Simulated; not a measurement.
**CuI: the cell at several levels of theory**

An exercise on one series of results from a longer session: the logs are not shown, and one member is left open.

The runs shown are made with an electronic-structure code. PAW datasets, plane waves, zero pressure. The structure was generated, not taken from experiment, and needn't be the ground state; spin polarisation is off.

## The system as given

In-plane lattice: a = 4.305 Å, b = 4.305 Å, γ = 120.0°; thickness between the outer nuclei 0.40 Å. Cu has 3 I at 2.52 Å; I has 3 Cu at 2.52 Å.

The structure in full:

```
Cu I
1.0
     4.30498    0.00000    0.00000
    -2.15249    3.72822    0.00000
     0.00000    0.00000   16.00000
Cu I
1 1
Direct
  0.33333 0.66667 0.50000
  0.66667 0.33333 0.52500
```
Two periodic directions, a and b.

The first run:

File input.yaml:

```yaml
crystal:
  lattice:
    - [4.3049801353, 0.0, 0.0]
    - [-2.1524900677, 3.72822216, 0.0]
    - [0.0, 0.0, 16.0]
  atoms:
    - { symbol: Cu, position: [0.3333333333, 0.6666666667, 0.5] }
    - { symbol: I, position: [0.6666666667, 0.3333333333, 0.525] }
  periodic: [true, true, false]
kpoints:
  mp_grid: { grid: [6, 6, 1] }
hamiltonian:
  xc: pbe
scf:
  occupations: { method: fermi_dirac, width: 0.02 }
relax:
  f_tol: 0.005
  cell: {}
```

Among the steps run: Relaxing with PBE; r2SCAN: cell and atoms; PBEsol: cell and atoms; Relaxation with LDA; Relaxation with HSE06.

One of the session's tables, all rows but one given; the rest of the session is left out.

```
 level  a (Å)  area (Å²/atom)
   PBE  4.378           8.300
r2SCAN      ?               ?
PBEsol  4.293           7.981
   LDA  4.236           7.770
 HSE06  4.388           8.338
```

Estimate the missing values for r2SCAN.

**Answer.** a (Å): 4.341; area (Å²/atom): 8.159. In the column «a (Å)» it lies between PBEsol (4.293) and PBE (4.378).

In words: The first relaxation changed the area by +3.4 % from the start. The area runs from LDA (least) to HSE06 (most), a spread of 7.3 %, or 3.6 % in length if all axes shared it alike. LDA's area lies 6.4 % below PBE's.

To keep in mind: Warnings in the runs' records: band table not solved further, slab cell height set.

Wall times with 2 atoms in the input: PBEsol relaxation, 8.2 s; LDA relaxation, 10 s; PBE relaxation, 11 s; r2SCAN relaxation, 13 s; HSE06 relaxation, 68 s. They ran on one NVIDIA H100 GPU, with 2 threads of AMD EPYC 7R13 (Zen 3). Each time covers all that its run computed. The hosts were shared with other jobs. The program was a development build.
